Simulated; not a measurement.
# Formation energy of CsCl-type SrCd

Level of theory: DFT, PBE, scalar-relativistic, no spin polarisation; plane waves to 420 eV with PAW datasets, Γ-centred 8×8×8 mesh, 0.05 eV Gaussian smearing; PAW files: the program's generated set soft_2.

The start was a prototype's sites filled with these elements; the Crystallography Open Database holds the compound in this structure.

It takes space group Pm-3m (No. 221, cubic). The conventional cell has a = 4.063 Å, b = 4.063 Å, c = 4.063 Å, α = 90.00°, β = 90.00°, γ = 90.00°. Around Sr (site symmetry m-3m) lie 8 Cd at 3.52 Å. Cd (site symmetry m-3m) has 8 Sr at 3.52 Å as nearest neighbours. (Shells end 15 % past the nearest neighbour.)

The elements were computed in their standard states with the same datasets, cutoff and functional. Total energies depend on the potentials used, so only differences within one code and one set of settings carry meaning.

Energy of the relaxed cell (2 atoms, smearing extrapolated to zero): -11799.330 eV. Elements, in eV/atom: Sr -3544.220, Cd -8254.456.

Task: What is the formation energy?

Result: [-11799.330 − (1 × -3544.220 + 1 × -8254.456)] / 2 = -0.33 eV/atom, or -32 kJ per mole of atoms.

The value is for 0 K, without zero-point energy. A negative value shows stability against the elements alone, not against other compounds or structures. The relaxed cell is 5 % larger in volume than the cell of this structure in the Crystallography Open Database (32.07 Å³/atom, 1954).

Time and hardware: the PBE single point behind this (2 atoms in its input) took 7.6 s (wall time) on 2 threads of Intel Xeon Platinum 8375C (Ice Lake), with a peak memory of 0.44 GiB. Command: `dft run input.yaml --threads 2 --pin off --max-ram 2662MiB --backend cpu --events-out ev --progress --plain --runs-dir out`. The host was shared, and the program was a development build.
